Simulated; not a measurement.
An input:

```yaml
crystal:
  lattice:
    - [-4.2806586862, 3.9645450891, 1.791043975]
    - [3.9645450891, -4.2806586862, 1.791043975]
    - [2.8136391157, 2.8136391157, -2.3700066071]
  atoms:
    - { symbol: Pb, position: [0.989490549, 0.010509451, 0.0] }
    - { symbol: Pb, position: [0.760509451, 0.239490549, 0.5] }
hamiltonian:
  xc: rpbe
  pseudopotentials:
    kind: paw
    paw:
      Pb: "pseudopotentials/Pb.paw"
basis:
  ecutwfc: 420
  fft_grid_basis: typed
kpoints:
  mp_grid: { grid: [13, 13, 10], shift: [0, 0, 0] }
magnetization:
  spin_polarized: false
scf:
  occupations: { method: fermi_dirac, width: 0.1 }
  lower_state_search: "off"
output:
  stress: true
```

Output

```
Engine: dft, x86_64-unknown-linux-gnu
Pseudopotentials: kind: paw
Pseudopotential: Pb, paw, valence charge 14, recommended cutoff 420 eV (normal) 
Functional definition: RPBE
  parameter kappa = 0.804
  parameter beta = 0.06672455060314922
  exchange = rpbe_x(kappa = kappa, mu = beta*pi^2/3)
  correlation = pbe_c(beta = beta)
Crystal: 2 atoms, lattice volume = 76.924 Å³
Basis set: ecut = 420 eV, 1499 PW (Γ)
Bands: 18, of which v1, the nominal top of the filled ones, is band 14 counted from 1 (13 counted from 0)
Symmetry: 4 space group operations
Space group: C2/c (ITA 15), of the structure as read, at distance tolerance 4.3e-5 Å
k-points: 462 of 1690
Non-local potential: Pb, projectors of the file, l = 0: 2, l = 1: 2, l = 2: 2, l = 3: 2
PAW form: soft (Blöchl's): semilocal exchange-correlation on the pseudo side does not see the compensation charge
PAW frozen core: Pb, regenerated for the run's functional, and the local potential with it (the file was generated under x = pbe(κ = 0.804, μ = 0.2195149727645171), c = pbe(β = 0.06672455060314922))
PAW one-centre angular grid: Pb, 590 points (default); XC on 64 Gauss nodes
Initial density: superposition of atomic densities (neutral atoms: chi_scale 0, normalization atom), corrected by the library's trained network
Initial wavefunctions: pseudopotential atomic-orbital guess
Functional: x = rpbe, c = pbe(β = 0.06672455060314922)
SCF iter   1: F=—  HF=-23843.160067 eV  |F-HF|=—  |Δ(HF+E_count)|=         —  Δρ=2.04e-3  dr2=3.20e-3  ethr=1.77e-3  ⟨swp⟩=6.0  Hψ=39102  notcnv=0
SCF iter   2: F=—  HF=-23843.157672 eV  |F-HF|=—  |Δ(HF+E_count)|=   2.40e-3  Δρ=6.64e-4  dr2=4.47e-4  ethr=1.14e-5  ⟨swp⟩=2.1  Hψ=17910  notcnv=0
SCF iter   3: F=—  HF=-23843.157645 eV  |F-HF|=—  |Δ(HF+E_count)|=   2.71e-5  Δρ=2.49e-4  dr2=7.67e-5  ethr=1.60e-6  ⟨swp⟩=2.4  Hψ=14854  notcnv=0
SCF iter   4: F=—  HF=-23843.157665 eV  |F-HF|=—  |Δ(HF+E_count)|=   2.02e-5  Δρ=1.16e-4  dr2=8.40e-6  ethr=2.74e-7  ⟨swp⟩=2.0  Hψ=14848  notcnv=0
SCF iter   5: F=—  HF=-23843.157663 eV  |F-HF|=—  |Δ(HF+E_count)|=   2.05e-6  Δρ=1.97e-5  dr2=5.01e-7  ethr=3.00e-8  ⟨swp⟩=2.0  Hψ=14495  notcnv=0
SCF iter   6: F=—  HF=-23843.157663 eV  |F-HF|=—  |Δ(HF+E_count)|=   1.37e-7  Δρ=5.79e-6  dr2=1.01e-7  ethr=3.57e-10  ⟨swp⟩=4.8  Hψ=30418  notcnv=0
SCF iter   7: F=-23843.157663 eV  HF=-23843.157663 eV  |F-HF|=3.48e-9  |Δ(HF+E_count)|=   8.79e-9  Δρ=3.17e-6  dr2=1.17e-8  ethr=3.57e-10  ⟨swp⟩=4.4  Hψ=25464  notcnv=0
SCF 1 converged in 7 iterations: F = -23843.157663 eV  dr2 = 1.17e-8
SCF converged after 7 iterations
Free energy (F): -23843.157663 eV
Harris-Foulkes:  -23843.157663 eV  (|F-HF|=3.48e-9)
Internal energy: -23843.111707 eV  (E = F + TS)
E sigma→0 (E₀):  -23843.134685 eV
Entropy (-TS):   -0.045956 eV (-22.978 meV/atom)
Fermi energy:    7.913617 eV
--- Per-component energies (eV) ---
  E_band       = -156.150409
  E_kinetic    = 573.090213
  E_local      = -2379.403888  (includes V_loc(G=0)·N_el)
  E_nonlocal   = 698.562411
  E_hartree    = 940.686811
  E_xc         = -439.948943
  E_vxc        = -261.141216  (∫ρ·V_xc dr)
  E_paw        = -20841.132084  (= ΣΔE_a)
  E_vpaw       = -668.634306  (= ΣTr[D̂ρ^β])
  E_aug_tail   = 0.000101  (compensation charges beyond the density's cutoff)
  E_ewald      = -2395.122481
  E_core_change = 0.156152  (= ΣΔE_core)
  E_smearing   = -0.045956  (= −TS)
  E_closure    = 0.000000  (closes the sum)
  Σ components = -23843.157663   (vs F -23843.157663, Δ=0.00e0)
--- Stress (GPa, compression-positive) ---
       -3.001977       0.100585      -0.154230
        0.100585      -3.001977      -0.154230
       -0.154230      -0.154230      -2.530832
  P = ⅓ Tr σ = -2.8449 GPa (-28.449 kbar)
```

Command:

```sh
dft run input.yaml --threads 2 --pin off --max-ram 5120MiB --backend cpu --events-out ev --progress --plain --runs-dir out
```

On 2 threads of Intel(R) Xeon(R) Platinum 8488C (Sapphire Rapids) (shared host) this took about 17 s of wall time and 32 s of CPU time.
